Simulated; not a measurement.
The calculation used DFT PBE, scalar-relativistic, plane waves, PAW. Settings: cutoff 420 eV, Γ-centred meshes spaced at most about 0.3 Å⁻¹ (2π included), Gaussian smearing. No spin polarisation.

These are static total energies at zero pressure.

Question: Order these relaxed structures of Mg₃BeTe₄ by energy, lowest first, with the energy over the lowest of them.
A.

```cif
data_structure
_symmetry_space_group_name_H-M 'P-43m'
_symmetry_Int_Tables_number 215
_cell_length_a 6.6212
_cell_length_b 6.6212
_cell_length_c 6.6212
_cell_angle_alpha 90.000
_cell_angle_beta 90.000
_cell_angle_gamma 90.000
_cell_volume 290.28
loop_
_atom_site_label
_atom_site_type_symbol
_atom_site_symmetry_multiplicity
_atom_site_Wyckoff_symbol
_atom_site_fract_x
_atom_site_fract_y
_atom_site_fract_z
_atom_site_occupancy
Mg1 Mg 3 d 0.50000 0.00000 0.00000 1
Be1 Be 1 a 0.00000 0.00000 0.00000 1
Te1 Te 4 e 0.22562 0.22562 0.22562 1
```

B.

```cif
data_structure
_symmetry_space_group_name_H-M 'P-43m'
_symmetry_Int_Tables_number 215
_cell_length_a 6.2955
_cell_length_b 6.2955
_cell_length_c 6.2955
_cell_angle_alpha 90.000
_cell_angle_beta 90.000
_cell_angle_gamma 90.000
_cell_volume 249.52
loop_
_atom_site_label
_atom_site_type_symbol
_atom_site_symmetry_multiplicity
_atom_site_Wyckoff_symbol
_atom_site_fract_x
_atom_site_fract_y
_atom_site_fract_z
_atom_site_occupancy
Mg1 Mg 3 c 0.50000 0.00000 0.50000 1
Be1 Be 1 a 0.00000 0.00000 0.00000 1
Te1 Te 4 e 0.22964 0.77036 0.77036 1
```

Answer: B (0 meV/atom), A (49 meV/atom). Forms: B P-43m; A P-43m. Counting Te atoms around Be and Mg (those within 1.25 times the shortest such distance or 1.15 times the sum of covalent radii): B has Mg 4, Be 4; A has Mg 4, Be 4. Both come from invented guesses. The lowest form computed isn't among them: it has Mg and Be ordered on wurtzite sites, space group Pmn2_1 (No. 31), 31.2 Å³/atom and lies 15 meV/atom below the best shown.

Spin–orbit coupling, which can matter for Te, is left out. Cells relaxed within their symmetry can be saddle points. Some candidate types were left out of the draw beforehand, so a known form may be missing.
